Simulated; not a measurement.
The calculation used an electronic-structure code, DFT PBE, scalar-relativistic, plane waves, PAW, and for the lanthanide a 4f-in-core norm-conserving potential. Settings: cutoff 630 eV, Γ-centred meshes spaced at most about 0.3 Å⁻¹, and about 0.25 Å⁻¹ or finer for metals (2π included), Gaussian smearing. No spin polarisation.

Temperature and zero-point effects are left out.

Question: Order these relaxed structures of LiDy₄Ru by energy, lowest first, with the energy over the lowest of them.
A. Space group I4/mmm (No. 139), tetragonal, a = 6.977 Å, c = 6.595 Å. Around Li lie 8 Dy at 2.97 Å and 2 Ru at 3.30 Å; Dy is surrounded by 2 Li at 2.97 Å, 2 Ru at 2.97 Å and 6 Dy at 3.30–3.49 Å; Ru is surrounded by 8 Dy at 2.97 Å and 2 Li at 3.30 Å.
B. Space group R-3m (No. 166), trigonal, a = 5.090 Å, c = 21.940 Å. Li has 6 Dy at 3.10 Å; Dy on its first site is surrounded by 3 Ru at 3.04 Å, 6 Dy at 3.33–3.49 Å and 1 Dy at 3.88 Å; around Dy on its second site lie 1 Ru at 2.66 Å, 3 Li at 3.10 Å, 6 Dy at 3.49–3.55 Å and 1 Dy at 3.88 Å; Ru has 2 Dy at 2.66 Å and 6 Dy at 3.04 Å.
C. Space group P4/mmm (No. 123), tetragonal, a = 4.786 Å, c = 7.043 Å. Li has 8 Dy at 2.94 Å and 4 Ru at 3.38 Å; around Dy lie 2 Li at 2.94 Å, 2 Ru at 2.94 Å, 5 Dy at 3.38–3.40 Å and 1 Dy at 3.64 Å; Ru has 8 Dy at 2.94 Å and 4 Li at 3.38 Å.
D. Space group C2/m (No. 12), monoclinic, a = 15.712 Å, b = 5.196 Å, c = 8.033 Å, β = 104.9°. Li has 10 Dy at 3.10–3.48 Å and 3 Ru at 3.78–3.89 Å; Dy on its first site is surrounded by 1 Ru at 2.65 Å, 2 Ru at 3.03 Å, 6 Dy at 3.12–3.35 Å and 2 Li at 3.15–3.16 Å; Dy on its second site has 1 Ru at 2.87 Å, 2 Ru at 3.11 Å, 5 Dy at 3.32–3.51 Å, 2 Li at 3.39 Å, 1 Dy at 3.73 Å and 2 Dy at 4.00–4.04 Å; around Ru on its first site lie 8 Dy at 2.81–3.03 Å and 4 Li at 3.78 Å; 3 more sites not described.

Answer: D (0 meV/atom), B (83 meV/atom), C (105 meV/atom), A (203 meV/atom). Counting all near atoms (those within 1.25 times the shortest distance at each site; a plus sign parts nearer from farther groups; a slash parts the counts of unlike sites): D has Li 12, Dy 1+5/1+7/8/10, Ru 8; B has Li 6, Dy 1+3/9, Ru 2+6; C has Li 8+4, Dy 4+6, Ru 8+4; A has Li 8+2, Dy 4+6, Ru 8+2. Origin: A, B and C, invented; D, invented, then shaken at random and relaxed again.

The k mesh leaves some 4 meV/atom of noise in the energy of each metallic cell. Cells relaxed within their symmetry can be saddle points. Some candidate types were left out of the draw beforehand, so a known form may be missing.

The lanthanide is trivalent by construction, without f bands, f moments or other valences.
